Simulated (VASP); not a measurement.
Wanted: the native input for a VASP 6.6.1 run.

```yaml
Task: single point
Functional: PBE
Dispersion: D3(BJ)
Potentials_or_basis: VASP PAW PBE potentials, release 64 (As, H)
Cutoff: 250 eV
k_mesh: 1 × 1 × 1
Occupations: gaussian, width 0.01 eV
Spin: no spin polarisation
Further_INCAR_settings: ALGO = Normal; EDIFF = 1e-07; NBANDS = 12; ISYM = 0
```

The structure of AsH3 lies in POSCAR:

```
AsH3                                    
1.0
   12.5572003111      0.0000000000      0.0000000000
    0.0000000000     13.0572003111      0.0000000000
    0.0000000000      0.0000000000     13.5572003111
  As              H             
     1     3
Selective dynamics
Direct
     0.5242353622000024    0.5072092103999992    0.4572508723000013   F   F   F
     0.5232520820333039    0.4114908037455250    0.5235243882956855   T   T   T
     0.5477478238870046    0.5751597638262167    0.5474368768548691   T   T   T
     0.4038029111756331    0.5213238326008973    0.4734786744177568   T   T   T
```

These files were run (other wordings do the same):

INCAR

```
SYSTEM = AsH3
PREC = Accurate
ENCUT = 250
EDIFF = 1E-7
ISMEAR = 0
SIGMA = 0.01
LREAL = .FALSE.
LASPH = .TRUE.
NELM = 80
ALGO = Normal
ISIF = 2
LWAVE = .FALSE.
LCHARG = .FALSE.
GGA = PE
IVDW = 12
NBANDS = 12
ISYM = 0
```

KPOINTS

```
Automatic mesh
0
G
  1 1 1
  0 0 0
```

Potentials or basis: VASP PAW PBE potentials, release 64 (As, H).

Command:

```bash
$ cat potpaw_PBE.64/As/POTCAR potpaw_PBE.64/H/POTCAR > POTCAR
$ mpirun -np 4 vasp_gam > vasp.out
```

It gave:

```yaml
Largest_force: 0.078 eV/Å
Gap_between_the_frontier_levels: 5.98 eV
Dispersion_energy_per_atom: -0.010 eV
```

Run time: 10 s on 4 MPI ranks on Intel(R) Xeon(R) Platinum 8488C (Sapphire Rapids), on a shared host, peak memory 0.29 GiB a rank.
